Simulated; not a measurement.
# Two states of NiO

```xyz
4
Lattice="4.2112 2.1056 2.1056 2.1056 4.2112 2.1056 2.1056 2.1056 4.2112" Properties=species:S:1:pos:R:3 pbc="T T T"
Ni    0.0000    0.0000    0.0000
Ni    4.2112    4.2112    4.2112
O     2.1056    2.1056    2.1056
O     6.3169    6.3169    6.3169
```

The numbers come from plane-wave PAW DFT: PBE, with U_eff = 1.74 eV on Ni d (all-electron-ortho-atomic projectors), 420 eV, 7×7×7 Γ-centred k points, fermi-dirac occupations (width 0.0477 eV). Nothing was relaxed.

State A: Ni1 up, Ni2 up, O3 up, O4 up (collinear spin). State B: Ni1 up, Ni2 down (collinear spin).

Which state is lower, and how do they differ?

State B is lower by 100.5 meV an atom at zero smearing.

```
state  free energy (meV/atom)  largest moment in a small sphere (μB)  net moment (μB/cell)  gap on mesh (eV)  pressure (GPa)  largest force (eV/Å)
    A                   100.5                                   1.63                  4.00              0.26             4.2                  0.00
    B                     0.0                                   1.51                  0.00              1.93             0.0                  0.00
```

Origin: a known structure type with other elements, at an estimated volume, so it need not be a known compound. Caveats: gaps of Fe, Co and Ni magnets come out low on these datasets; an odd or shifted mesh can miss the band edges, so this level's true gap may be smaller.

Of two timed runs behind this (inputs of 4 atoms), the shorter needed 42 s of wall time and the longer 44 s, on one thread (processor not recorded). The program was a development build.
